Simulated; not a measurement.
GdS: single point with PBE+U

Crystal: GdS.

```
Gd S
1.0
     0.00000    2.80646    2.80646
     2.80646    0.00000    2.80646
     2.80646    2.80646    0.00000
Gd S
1 1
Direct
  0.50000 0.50000 0.50000
  0.00000 0.00000 0.00000
```

The cell comes from a database or a generator and needn't be the stable form of this composition.

| Quantity | Value |
| --- | --- |
| Program | unnamed code |
| Task | single point |
| Functional | PBE |
| Potentials or basis | built-in PAW |
| Cutoff | 420 eV (not typed: the program's choice for these potentials) |
| k mesh | 6 × 6 × 6 |
| Occupations | gaussian, width 0.05 eV |
| Spin | collinear spin, random start |
| Starting moments | [-1.95, 0.0] μB |
| Hubbard terms | Gd f U = 4 eV |

- Pressure: -0.7 GPa
- Band gap on the k mesh: none (metal or under the smearing width)
- Net moment: -7.08 μB per cell
- Absolute moment: 7.16 μB per cell
- Site moments: Gd -6.99; S +0.04 μB

Levels at points of the mesh, in eV from the Fermi level:
Spin up:
```tsv
k point	band 6	band 7	band 8	band 9	band 10	band 11
(0.00, 0.00, 0.00)	-3.64	-3.64	-3.64	0.10	0.10	0.10
(0.00, 0.00, -0.50)	-6.89	-5.23	-5.23	0.87	1.18	1.18
(0.00, -0.50, -0.50)	-5.07	-4.06	-4.06	-2.11	1.24	1.28
```
Spin down:
```
             k point  band 13  band 14  band 15  band 16  band 17  band 18  band 19
  (0.00, 0.00, 0.00)    -3.26    -3.26    -3.26    -0.52    -0.52    -0.52     0.32
 (0.00, 0.00, -0.50)    -7.08    -5.37    -5.37     2.13     2.25     2.36     2.36
(0.00, -0.50, -0.50)    -5.33    -3.94    -3.94    -2.57     1.56     2.75     3.43
```

Eigenvalues of the final occupation matrices:
```tsv
site	spin	trace	eigenvalues
site 1	1	0.06	0.01 0.01 0.01 0.01 0.01 0.01 0.01
site 1	2	7.00	1.00 1.00 1.00 1.00 1.00 1.00 1.00
```

It took 2.2 s on 2 threads of Arm Neoverse V2, on a shared host, peak memory 0.36 GiB.

Caveat: the magnetic or orbital state may not be the lowest; spin-orbit coupling is left out, which moves the levels of the heavy elements; a cell with one magnetic atom can't hold antiferromagnetic order, which such compounds often take. The state reached can hang on the start; a lower one may exist.
